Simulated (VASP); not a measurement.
# CuO (P-6m2) in VASP: further runs

Aim: see how the results for CuO move with the level of theory and the settings. Levels: r2SCAN, revTPSS, r2SCAN+rVV10. Tasks: relaxation of cell and atoms, relaxation of the atoms.

All numbers are computed with VASP 6.6.1; they aren't measurements. Logs are shortened: lines on timing, memory, paths and dates and some standing lists are left out, and cuts for length are marked.

**1. The crystal as given**

It takes space group P-6m2 (No. 187, hexagonal). Conventional cell: a = 2.836 Å, b = 2.836 Å, c = 2.768 Å, α = 90.00°, β = 90.00°, γ = 120.00°. Cu (site symmetry -6m2) is surrounded by 6 O at 2.14 Å. O (site symmetry -6m2) is surrounded by 6 Cu at 2.14 Å.

Measurements of this composition are mostly on another form, of space group No. 15.

**2. Relaxation of cell and atoms, r2SCAN**

INCAR

```
  PREC = Accurate
  ENCUT = 600
  EDIFF = 1E-7
  ISMEAR = 0
  SIGMA = 0.05
  LREAL = False
  LASPH = True
  NELM = 80
  ALGO = Normal
  ISIF = 3
  LWAVE = False
  LCHARG = False
  METAGGA = R2SCAN
  LMIXTAU = True
  IBRION = 2
  NSW = 40
  EDIFFG = -0.005
```

KPOINTS

```
Automatic mesh
0
Gamma
  11 11 10
```

POSCAR

```
CuO
1.0
    2.8363251100      0.0000000000      0.0000000000
   -1.4181625500      2.4563296000      0.0000000000
    0.0000000000      0.0000000000      2.7681127800
Cu O
1 1
Direct
    0.0000000000      0.0000000000      0.0000000000
    0.6666666667      0.3333333333      0.5000000000
```

Potentials or basis: VASP PAW PBE potentials, release 64 (Cu, O).

Run with:

```
> cat potpaw_PBE.64/Cu/POTCAR potpaw_PBE.64/O/POTCAR > POTCAR
> mpirun -np 1 vasp_std > vasp.out
```

OUTCAR:

```text
PREC = Accurate
   ENCUT = 600
   EDIFF = 1E-7
   ISMEAR = 0
   LREAL = False
   LASPH = True
   NELM = 80
   ISIF = 3
   METAGGA = R2SCAN
   IBRION = 2
   NSW = 40
   EDIFFG = -0.005

 ion  position               nearest neighbor table
   1  0.000  0.000  0.000-   2 2.14   2 2.14   2 2.14   2 2.14   2 2.14   2 2.14
   2  0.667  0.333  0.500-   1 2.14   1 2.14   1 2.14   1 2.14   1 2.14   1 2.14

  LATTYP: Found a hexagonal cell.
 ALAT       =     2.8363251100
 C/A-ratio  =     0.9759504544

  Lattice vectors:

 A1 = (   2.8363251100,   0.0000000000,   0.0000000000)
 A2 = (  -1.4181625500,   2.4563296000,   0.0000000000)
 A3 = (   0.0000000000,   0.0000000000,   2.7681127800)

Analysis of symmetry for initial positions (statically):
=====================================================================
 Subroutine PRICEL returns:
 Original cell was already a primitive cell.

 Routine SETGRP: Setting up the symmetry group for a
 hexagonal supercell.

 Subroutine GETGRP returns: Found 12 space group operations
 (whereof 12 operations were pure point group operations)
 out of a pool of 24 trial point group operations.

The static configuration has the point symmetry D_3h.

Analysis of symmetry for dynamics (positions and initial velocities):
=====================================================================
 Subroutine PRICEL returns:
 Original cell was already a primitive cell.

 Routine SETGRP: Setting up the symmetry group for a
 hexagonal supercell.

 Subroutine GETGRP returns: Found 12 space group operations
 (whereof 12 operations were pure point group operations)
 out of a pool of 24 trial point group operations.

The dynamic configuration has the point symmetry D_3h.

 Subroutine INISYM returns: Found 12 space group operations
 (whereof 12 operations are pure point group operations),
 and found     1 'primitive' translations

----------------------------------------------------------------------------------------

                                     Primitive cell

  volume of cell :      19.2853

  direct lattice vectors                    reciprocal lattice vectors
     2.836325110  0.000000000  0.000000000     0.352568892  0.203555744  0.000000000
    -1.418162550  2.456329600  0.000000000     0.000000000  0.407111489  0.000000000
     0.000000000  0.000000000  2.768112780     0.000000000  0.000000000  0.361256957

  length of vectors
     2.836325110  2.836325109  2.768112780     0.407111488  0.407111489  0.361256957

  position of ions in fractional coordinates (direct lattice)
     0.000000000  0.000000000  0.000000000
     0.666666667  0.333333333  0.500000000

  ion indices of the primitive-cell ions
   primitive index   ion index
                 1           1
                 2           2

----------------------------------------------------------------------------------------

 KPOINTS: Automatic mesh

Automatic generation of k-mesh.
 Grid dimensions read from file:
 generate k-points for:   11   11   10

 Generating k-lattice:

  Cartesian coordinates                     Fractional coordinates (reciprocal lattice)
     0.032051717  0.018505068  0.000000000     0.090909091  0.000000000  0.000000000
     0.000000000  0.037010135  0.000000000     0.000000000  0.090909091  0.000000000
     0.000000000  0.000000000  0.036125696     0.000000000  0.000000000  0.100000000

  Length of vectors
     0.037010135  0.037010135  0.036125696

  Shift w.r.t. Gamma in fractional coordinates (k-lattice)
     0.000000000  0.000000000  0.000000000

 Subroutine IBZKPT returns following result:
 ===========================================

 Found     96 irreducible k-points:

 Following reciprocal coordinates:
            Coordinates               Weight
  0.000000  0.000000  0.000000      1.000000
  0.090909  0.000000  0.000000      6.000000
  0.181818 -0.000000  0.000000      6.000000
  0.272727  0.000000  0.000000      6.000000
  0.363636  0.000000  0.000000      6.000000
  0.454545  0.000000  0.000000      6.000000
[... 16 lines left out ...]
  0.090909  0.090909  0.100000     12.000000
  0.181818  0.090909  0.100000     24.000000
 [... further k-points ...]
   k-points           NKPTS =     96   k-points in BZ     NKDIM =     96   number of bands    NBANDS=     12
   number of dos      NEDOS =    301   number of ions     NIONS =      2
   total plane-waves  NPLWV =  13824
   dimension x,y,z NGX =    24 NGY =   24 NGZ =   24
   dimension x,y,z NGXF=    48 NGYF=   48 NGZF=   48
   ions per type =               1   1
   NGX,Y,Z   is equivalent  to a cutoff of  14.07, 14.07, 14.41 a.u.
   NGXF,Y,Z  is equivalent  to a cutoff of  28.13, 28.13, 28.83 a.u.
 SYSTEM =  unknown system
   PREC   = accura    normal or accurate (medium, high low for compatibility)
   ISTART =      0    job   : 0-new  1-cont  2-samecut
   ICHARG =      2    charge: 1-file 2-atom 10-const
   ISPIN  =      1    spin polarized calculation?
   LNONCOLLINEAR =      F non collinear calculations
   LSORBIT =      F    spin-orbit coupling
   LASPH  =      T    aspherical Exc in radial PAW
   ENCUT  =  600.0 eV  44.10 Ry    6.64 a.u.   5.66  5.66  5.53*2*pi/ulx,y,z
   NELM   =     80;   NELMIN=  2; NELMDL= -5     # of ELM steps
   EDIFF  = 0.1E-06   stopping-criterion for ELM
   LREAL  =      F    real-space projection
   EDIFFG = -.5E-02   stopping-criterion for IOM
   NSW    =     40    number of steps for IOM
   IBRION =      2    ionic relax: 0-MD 1-quasi-New 2-CG
   NFREE  =      1    steps in history (QN), initial steepest desc. (CG)
   ISIF   =      3    stress and relaxation
   ISYM   =      2    0-nonsym 1-usesym 2-fastsym
   POTIM  = 0.5000    time-step for ionic-motion
   TEBEG  =    0.0;   TEEND  =   0.0 temperature during run
   PSTRESS=    0.0 pullay stress
   NELECT =      17.0000    total number of electrons
   NUPDOWN=      -1.0000    fix difference up-down
   EMIN   =  10.00;   EMAX   =-10.00  energy-range for DOS
   EFERMI =   0.00;   METHOD = LEGACY
   ISMEAR =     0;   SIGMA  =   0.05  broadening in eV -4-tet -1-fermi 0-gaus
   EFERMI_NEDOS =   21; number of points for ismear=-14 and -15
   IALGO  =     38    algorithm
   IMIX   =      4    mixing-type and parameters
     AMIX     =   0.40;   BMIX     =  1.00
     AMIX_MAG =   1.60;   BMIX_MAG =  1.00
  volume/ion in A,a.u.               =       9.64        65.07
  Fermi-wavevector in a.u.,A,eV,Ry     =   1.569696  2.966296 33.524031  2.463947
  Thomas-Fermi vector in A             =   2.671540
   LORBIT       =      0    0 simple, 1 ext, 2 COOP (PROOUT), +10 PAW based schemes
   METAGGA = R2SCAN    functional components
   LHFCALC =     F    Hartree Fock is set to
   AEXX    =    0.0000 exact exchange contribution
   IVDW    =     0    specifies the selected vdW correction
   LEPSILON=     F    determine dielectric tensor
   LRPA    =     F    only Hartree local field effects (RPA)
 conjugate gradient relaxation of ions
 non-spin polarized calculation
 Gauss-broadening in eV      SIGMA  =   0.05
  energy-cutoff  :      600.00
  volume of cell :       19.29
 maximum number of plane-waves:       660
 NGX is ok and might be reduce to    24
   NGX = 11   NGY = 11   NGZ = 11

--------------------------------------- Ionic step        1  -------------------------------------------

 number of electron      17.0000005 magnetization

 Free energy of the ion-electron system (eV)
  ---------------------------------------------------
  ext. energy  EPLUGINS =         0.00000000
  ---------------------------------------------------
  free energy    TOTEN  =       -17.50087963 eV

  energy without entropy =      -17.49589644  energy(sigma->0) =      -17.49838804

------------------------ aborting loop because EDIFF is reached ----------------------------------------

  FORCE on cell =-STRESS in cart. coord.  units (eV):
  Direction    XX          YY          ZZ          XY          YZ          ZX
  --------------------------------------------------------------------------------------
  -------------------------------------------------------------------------------------
  Total       -0.3646709     -0.3646709     -1.9175655     -0.0000000      0.0000000      0.0000000
  in kB      -30.2960004    -30.2960005   -159.3068172     -0.0000001      0.0000000      0.0000000
  external PRESSURE =     -73.2996060 kB  Pullay stress =       0.0000000 kB

 VOLUME and BASIS-vectors are now :
 -----------------------------------------------------------------------------
  energy-cutoff  :      600.00
  volume of cell :       19.29
      direct lattice vectors                 reciprocal lattice vectors
     2.836325110  0.000000000  0.000000000     0.352568892  0.203555744  0.000000000
    -1.418162550  2.456329600  0.000000000     0.000000000  0.407111489  0.000000000
     0.000000000  0.000000000  2.768112780     0.000000000  0.000000000  0.361256957
[... 109 lines left out ...]
 POSITION                                       TOTAL-FORCE (eV/Angst)
 -----------------------------------------------------------------------------------
      2.84019      0.00000      0.00000        -0.000000      0.000000     -0.000000
      1.42009      0.81989      1.33118         0.000000     -0.000000      0.000000
 -----------------------------------------------------------------------------------
    total drift:                                0.000002     -0.000001     -0.000000

  FREE ENERGIE OF THE ION-ELECTRON SYSTEM (eV)
  ---------------------------------------------------
  free  energy   TOTEN  =       -17.5390902515 eV

  energy  without entropy=      -17.5342359029  energy(sigma->0) =      -17.53666308

--------------------------------------- Ionic step        5  -------------------------------------------

 number of electron      17.0000010 magnetization

 Free energy of the ion-electron system (eV)
  ---------------------------------------------------
  ext. energy  EPLUGINS =         0.00000000
  ---------------------------------------------------
  free energy    TOTEN  =       -17.53929581 eV

  energy without entropy =      -17.53443325  energy(sigma->0) =      -17.53686453

 E-fermi :   5.9673     XC(G=0): -13.2515

 val. band max:        5.9667581443   @ k =   0.0909   0.0909   0.5000
 cond. band min:       5.9718652807   @ k =   0.1818   0.0909   0.3000
 fundamental gap:      0.0051071363
 Fermi energy:         5.9673158383

 k-point     1 :       0.0000    0.0000    0.0000
  band No.  band energies     occupation
      1     -14.6603      2.00000
      2       1.8899      2.00000
      3       1.8900      2.00000
      4       2.5272      2.00000
      5       3.4396      2.00000
      6       4.1928      2.00000
      7       4.1928      2.00000
      8       5.7995      2.00000
      9       5.7996      2.00000
     10       7.7262      0.00000
     11      22.4841      0.00000
     12      22.9945      0.00000

 k-point     2 :       0.0909    0.0000    0.0000
  band No.  band energies     occupation
      1     -14.5787      2.00000
      2       1.5736      2.00000
      3       1.9350      2.00000
      4       2.5862      2.00000
      5       3.1330      2.00000
      6       4.1844      2.00000
      7       4.5499      2.00000
      8       5.4405      2.00000
      9       5.7082      2.00000
     10       8.3514      0.00000
     11      21.7647      0.00000
     12      22.5885      0.00000
[... 316 lines left out ...]
 k-point    24 :       0.1818    0.0909    0.1000
  band No.  band energies     occupation
      1     -14.0723      2.00000
      2       0.3563      2.00000
      3       1.9132      2.00000
      4       2.1082      2.00000
      5       3.0091      2.00000
      6       4.0392      2.00000
      7       4.7497      2.00000
      8       5.1568      2.00000
      9       5.4869      2.00000
     10      10.8131      0.00000
     11      18.8434      0.00000
     12      22.5271      0.00000

 [... further k-points ...]

------------------------ aborting loop because EDIFF is reached ----------------------------------------

  FORCE on cell =-STRESS in cart. coord.  units (eV):
  Direction    XX          YY          ZZ          XY          YZ          ZX
  --------------------------------------------------------------------------------------
  -------------------------------------------------------------------------------------
  Total        0.0028668      0.0028668     -0.0069786      0.0000000      0.0000000      0.0000000
  in kB        0.2463625      0.2463625     -0.5997199      0.0000000      0.0000000      0.0000000
  external PRESSURE =      -0.0356650 kB  Pullay stress =       0.0000000 kB

 VOLUME and BASIS-vectors are now :
 -----------------------------------------------------------------------------
  energy-cutoff  :      600.00
  volume of cell :       18.64
      direct lattice vectors                 reciprocal lattice vectors
     2.845964346  0.000000000  0.000000000     0.351374746  0.202866304 -0.000000000
    -1.422982168  2.464677423 -0.000000000    -0.000000000  0.405732608 -0.000000000
     0.000000000  0.000000000  2.657899302    -0.000000000  0.000000000  0.376236978

 POSITION                                       TOTAL-FORCE (eV/Angst)
 -----------------------------------------------------------------------------------
     -0.00000      0.00000      0.00000        -0.000000     -0.000000      0.000000
      1.42298      0.82156      1.32895         0.000000      0.000000     -0.000000
 -----------------------------------------------------------------------------------
    total drift:                                0.000002     -0.000001      0.000000

  FREE ENERGIE OF THE ION-ELECTRON SYSTEM (eV)
  ---------------------------------------------------
  free  energy   TOTEN  =       -17.5392958107 eV

  energy  without entropy=      -17.5344332469  energy(sigma->0) =      -17.53686453

 reached required accuracy - stopping structural energy minimisation
```

Wall time 3.7 min (1 thread of Intel Xeon Platinum 8488C (Sapphire Rapids), shared host); peak memory 0.17 GiB.

Results:

```yaml
Free_energy: -17.5393 eV
Relaxed_volume: 9.32 Å³/atom
Relaxed_cell: a = 2.846 Å, b = 2.846 Å, c = 2.658 Å, α = 90.00°, β = 90.00°, γ = 120.00°
Space_group_after_relaxing_to_0.05_Å: P-6m2 (No. 187)
Energy_gained_by_relaxing: 19.2 meV/atom
Ionic_steps: 5
Pressure_after_relaxing: 0.0 GPa
Band_gap_on_the_k_mesh: none (metal or under the smearing width)
```

The path:
| step | energy change (eV) | largest force (eV/Å) | pressure (GPa) | volume (Å³) |
| --- | --- | --- | --- | --- |
| 1 | 0.0000 | 0.0000 | -7.33 | 19.29 |
| 2 | -0.0272 | 0.0000 | 6.38 | 18.07 |
| 3 | -0.0343 | 0.0000 | 1.66 | 18.43 |
| 4 | -0.0382 | 0.0000 | 0.34 | 18.60 |
| 5 | -0.0384 | 0.0000 | 0.00 | 18.64 |

Final structure:
```yaml
crystal:
  lattice:
    - [2.84596, 0.00000, 0.00000]
    - [-1.42298, 2.46468, 0.00000]
    - [0.00000, 0.00000, 2.65790]
  atoms:
    - { symbol: Cu, position: [0.00000, 0.00000, 0.00000] }
    - { symbol: O, position: [0.66667, 0.33333, 0.50000] }
```

Levels at points of the mesh, in eV from the Fermi level:
| k point | band 5 | band 6 | band 7 | band 8 | band 9 | band 10 | band 11 | band 12 |
| --- | --- | --- | --- | --- | --- | --- | --- | --- |
| (0.00, 0.00, 0.00) | -2.53 | -1.77 | -1.77 | -0.17 | -0.17 | 1.76 | 16.52 | 17.03 |
| (0.00, 0.00, 0.50) | -2.33 | -2.33 | -1.53 | -0.25 | -0.25 | 8.25 | 8.27 | 22.06 |

Caveat: the PAW data sets were made with another functional, which shifts forces and pressure a little; an odd number of electrons without spin polarisation forces a metal; a magnetic or distorted state may lie lower; the run has no spin polarisation; semilocal functionals often make such compounds metallic where correlation or magnetic order opens a gap, which also shifts bond lengths. With open d or f shells a metallic result of r2SCAN can be an artefact of self-interaction; +U or a hybrid may open a gap.

**3. Relaxation of cell and atoms, revTPSS**

INCAR

```
  PREC = Accurate
  ENCUT = 600
  EDIFF = 1E-6
  ISMEAR = 0
  SIGMA = 0.05
  LREAL = F
  LASPH = T
  NELM = 60
  ALGO = Normal
  ISIF = 3
  LWAVE = F
  LCHARG = F
  METAGGA = RTPSS
  LMIXTAU = T
  IBRION = 2
  NSW = 40
  EDIFFG = -0.02
```

KPOINTS is that of step 2.

POSCAR is that of step 2.

Potentials or basis: VASP PAW PBE potentials, release 64 (Cu, O).

Run with:

```
> cat potpaw_PBE.64/Cu/POTCAR potpaw_PBE.64/O/POTCAR > POTCAR
> mpirun -np 1 vasp_std > vasp.out
```

Run time: 4.3 min. Hardware: 1 thread of Intel Xeon Platinum 8488C (Sapphire Rapids), shared host; peak memory 0.18 GiB.

It converged, with:

- Free energy: -6.2257 eV
- Relaxed volume: 9.36 Å³/atom
- Relaxed cell: a = 2.841 Å, b = 2.841 Å, c = 2.678 Å, α = 90.00°, β = 90.00°, γ = 120.00°
- Space group after relaxing (to 0.05 Å): P-6m2 (No. 187)
- Energy gained by relaxing: 11.6 meV/atom
- Ionic steps: 7
- Pressure after relaxing: 0.2 GPa
- Band gap on the k mesh: none (metal or under the smearing width)

Stress tensor (GPa, compression positive):
```
0.09 0.00 0.00
0.00 0.09 0.00
0.00 0.00 0.27
```

The path:
| step | energy change (eV) | largest force (eV/Å) | pressure (GPa) | volume (Å³) |
| --- | --- | --- | --- | --- |
| 1 | 0.0000 | 0.0000 | -6.37 | 19.29 |
| 2 | -0.0148 | 0.0000 | 5.40 | 18.23 |
| 3 | -0.0204 | 0.0000 | 0.96 | 18.59 |
| 4 | -0.0204 | 0.0000 | 1.19 | 18.57 |
| 5 | -0.0228 | 0.0000 | 0.61 | 18.67 |
| 6 | -0.0231 | 0.0000 | 0.15 | 18.74 |
| 7 | -0.0232 | 0.0000 | 0.15 | 18.73 |

Final structure:
```xyz
2
Lattice="2.8414 0.0000 0.0000 -1.4207 2.4607 0.0000 0.0000 0.0000 2.6784" Properties=species:S:1:pos:R:3 pbc="T T T"
Cu    0.0000    0.0000    0.0000
O     1.4207    0.8202    1.3392
```

Levels at points of the mesh, in eV from the Fermi level:
| k point | band 7 | band 8 | band 9 | band 10 | band 11 | band 12 |
| --- | --- | --- | --- | --- | --- | --- |
| (0.00, 0.00, 0.00) | -1.75 | -0.14 | -0.14 | 1.09 | 15.50 | 16.51 |
| (0.00, 0.00, 0.50) | -1.47 | -0.24 | -0.24 | 7.45 | 7.57 | 21.53 |

Caveat: the PAW data sets were made with another functional, which shifts forces and pressure a little; an odd number of electrons without spin polarisation forces a metal; a magnetic or distorted state may lie lower; the run has no spin polarisation; semilocal functionals often make such compounds metallic where correlation or magnetic order opens a gap, which also shifts bond lengths.

(Continued in part 2 of 2.)
